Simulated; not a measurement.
Notes on K₂TaCuS₄

```
Ta S Cu K
1.0
    -5.48187    0.00000    0.00000
     2.74093    0.00000   11.44214
     2.74093    6.44299    0.00000
Ta S Cu K
2 8 2 4
Direct
  0.62500 0.25000 0.25000
  0.37500 0.75000 0.75000
  0.54478 0.36470 0.45646
  0.81992 0.36470 0.04354
  0.22362 0.13530 0.04354
  0.91168 0.13530 0.45646
  0.45522 0.63530 0.54354
  0.18008 0.63530 0.95646
  0.77638 0.86470 0.95646
  0.08832 0.86470 0.54354
  0.12500 0.25000 0.25000
  0.87500 0.75000 0.75000
  0.44540 0.89080 0.25000
  0.80460 0.60920 0.25000
  0.55460 0.10920 0.75000
  0.19540 0.39080 0.75000
```

The numbers come from plane-wave PAW DFT: PBE, no spin polarisation, 420 eV, 5×5×5 Γ-centred k points, fermi-dirac occupations (width 0.1 eV). Nothing was relaxed.

**Question.** Which atom feels the largest force, and which way?

**Answer.** The largest is on S7 (and as large on other atoms): 0.13 eV/Å, components (-0.09, 0.06, 0.08). It makes 80° with the line to a nearest neighbour, Ta2 at 2.29 Å.

**Question.** What is the band gap?

**Answer.** The gap on the k mesh is 2.39 eV; the mesh may miss the band edges, so the true gap of this level can be smaller.

**Question.** What is the formation energy?

**Answer.** -1.08 eV an atom against the elements' usual phases (free molecules for gases, crystals otherwise, with no correction for O₂ or N₂), so it is bound against them; other compounds may still compete. Relaxing would lower it.

**Question.** Give the Bader charges.

**Answer.** Bader charges in e: K +0.83, Ta +1.84, Cu +0.39, S -0.97. In the mean Ta gives up most and S takes most.

**Question.** What is the character of the valence top and the conduction bottom?

**Answer.** Within 0.7 eV of the edges, the states project mainly on S p (61 %) and Cu d (34 %) below the gap and on Ta d (52 %) and S p (29 %) above it.

**Question.** What does the stress say?

**Answer.** The pressure is 1.9 GPa (compression positive), so with the atoms held at these fractions the cell would first expand. The principal stresses 1.4, 1.7, 2.6 GPa differ, so its shape would change too.

**Question.** Describe some of the short contacts.

**Answer.** Ta–S at 2.29 Å: least valence density 0.76 e/Å³ and ELF 0.47 there. S–Cu at 2.35 Å: least valence density 0.46 e/Å³ and ELF 0.22 there. Cu–Ta at 2.74 Å: least valence density 0.28 e/Å³ and ELF 0.24 there. Both are smooth PAW fields, read partly inside the augmentation spheres.

Origin: a known structure type with other elements, at an estimated volume, so it need not be a known compound. Caveats: an odd or shifted mesh can miss the band edges, so this level's true gap may be smaller.

The run behind this (16 atoms in its input) took 2.9 min of wall time on one thread (processor not recorded). Command: `dft run input.yaml --threads 1 --pin off --max-ram 2560MiB --backend cpu --events-out ev --progress --plain --runs-dir out`. The program was a development build.
